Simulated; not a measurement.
MgAu (CsCl type) from its elements: all-electron against pseudopotential results

```
CELL_PARAMETERS angstrom
3.30658 0.00000 0.00000
0.00000 3.30658 0.00000
0.00000 0.00000 3.30658
ATOMIC_POSITIONS crystal
Mg 0.00000 0.00000 0.00000
Au 0.50000 0.50000 0.50000
```

The cell comes from a relaxation on PAW files under the same functional, begun from a prototype that needn't be the stable phase.

Computed with an electronic-structure code; functional PBE, scalar-relativistic. Settings: a Γ-centred 12×12×12 k mesh, Fermi–Dirac smearing of 0.05 eV, no spin polarisation. Methods: LAPW: all electrons, basis error target 0.5 meV/atom; PAW: frozen-core files, cutoff 420 eV; crystal datasets: all electrons, by PAW datasets that the program makes for each cell.

The elements are taken as Au fcc, Mg hcp, each relaxed on PAW files under the same functional and computed by the same method as the compound; zero-point and thermal terms are left out.

Spin–orbit coupling is left out, which matters for the heavy atoms.

**Question.** What is the formation energy by LAPW, and how far do the other methods lie from it?

**Answer.** -0.611 eV/atom; PAW 0.0 meV/atom; crystal datasets +0.1 meV/atom. The compound is bound against these elements; other compounds of the system weren't compared.

**Question.** Give the LAPW value for one formula unit in kJ/mol.

**Answer.** -0.611 eV/atom × 2 atoms × 96.485 kJ/(mol·eV) = -117.9 kJ/mol, at zero temperature and without zero-point motion.

**Question.** What Bader charges does the PAW density give?

**Answer.** Mg1 +1.57 e, Au2 -1.57 e.

Cost: 3 timed runs behind this (inputs of 2 atoms) took 8 to 29 s of wall time each, on one thread of Arm Neoverse V1. Launch command: `dft run input.yaml --threads 1 --pin off --max-ram 2048MiB --backend cpu --events-out ev --progress --plain --runs-dir out`. The hosts were shared, so the times are rough. The program was a development build.
